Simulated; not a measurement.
Free-standing sheet of V2N (a trial structure of the M2X type), relaxed with PBE+D3(BJ):

```
CELL_PARAMETERS angstrom
2.86735 0.00000 0.00000
-1.43367 2.48319 0.00000
0.00000 0.00000 30.00000
ATOMIC_POSITIONS crystal
V 0.33333 0.66667 0.53480
V 0.66667 0.33333 0.46520
N 0.00000 0.00000 0.50000
```

Computed with an electronic-structure code, DFT PBE+D3(BJ), scalar-relativistic, plane waves, PAW. Plane waves to 420 eV, a k mesh through Γ of 18×18×1 on the computed 3-atom cell and Gaussian smearing (0.10 eV); no spin polarisation. No periodic images along c.

For this level, the band gap on the sampled k points is none (metal). The work function is 4.75 eV.

Task: What does r2SCAN give at the same atoms (18×18×1 mesh, 500 eV)?

Result: Band gap on the sampled k points none (metal); work function 4.83 eV.

Spin polarisation was left out, and a magnetic state may lie lower.

Cost: 2 runs of about 1.7 core-minutes in all, on Arm Neoverse V2 (shared hosts).